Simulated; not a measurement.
## Zr3SiO8: rattling a relaxed structure

It was reached by relaxing an invented guess, and it needn't be the stable form of this composition.

Level of theory: DFT PBE, scalar-relativistic, plane waves, PAW. Settings: cutoff 420 eV, Γ-centred mesh 6×6×4 on the computed 12-atom cell, Gaussian smearing of 0.02 eV; no spin polarisation.

The cell below (12 atoms, space group P3 (No. 143)) is relaxed within its symmetry.

```
CELL_PARAMETERS angstrom
5.94436 0.00000 0.00000
-2.97218 5.14797 0.00000
0.00000 0.00000 10.14727
ATOMIC_POSITIONS crystal
Zr 0.66667 0.33333 0.95324
Zr 0.66667 0.33333 0.56618
Zr 0.33333 0.66667 0.41879
Si 0.33333 0.66667 0.06377
O 0.03173 0.51575 0.01120
O 0.40354 0.40385 0.49282
O 0.59615 0.99970 0.49282
O 0.48425 0.51598 0.01120
O 0.00030 0.59646 0.49282
O 0.66667 0.33333 0.76095
O 0.33333 0.66667 0.22502
O 0.48402 0.96827 0.01120
```

For the test it was strained at random (σ = 1.5 % a component), the atoms were moved at random (σ = 0.05 Å), and all was relaxed again on a coarse 3×3×2 mesh (in the run’s order of axes) with 0.10 eV smearing, with no symmetry imposed.

Question: Does it come back?

Answer: It returns, within 1 meV/atom of the unmoved cell on that mesh and with the same symmetry when read at 0.1 Å (P1 at 0.01 Å, so small strains and shifts remain). No instability shows in this cell; modes of other wave vectors, which need another repeat, aren't tested.

Wall-clock times with 12 atoms in the input, where recorded: PBE single point, 5.2 s; PBE cell relaxation (2 runs), 53 s to 2.4 min each. They ran on 4 threads of Intel Xeon at 2.7 GHz. Launch command: `dft run input.yaml --threads 4 --pin off --max-ram 8192MiB --backend cpu --events-out ev --progress --plain --runs-dir out`. This isn't a like-for-like benchmark. The hosts were shared, and the program was a development build.
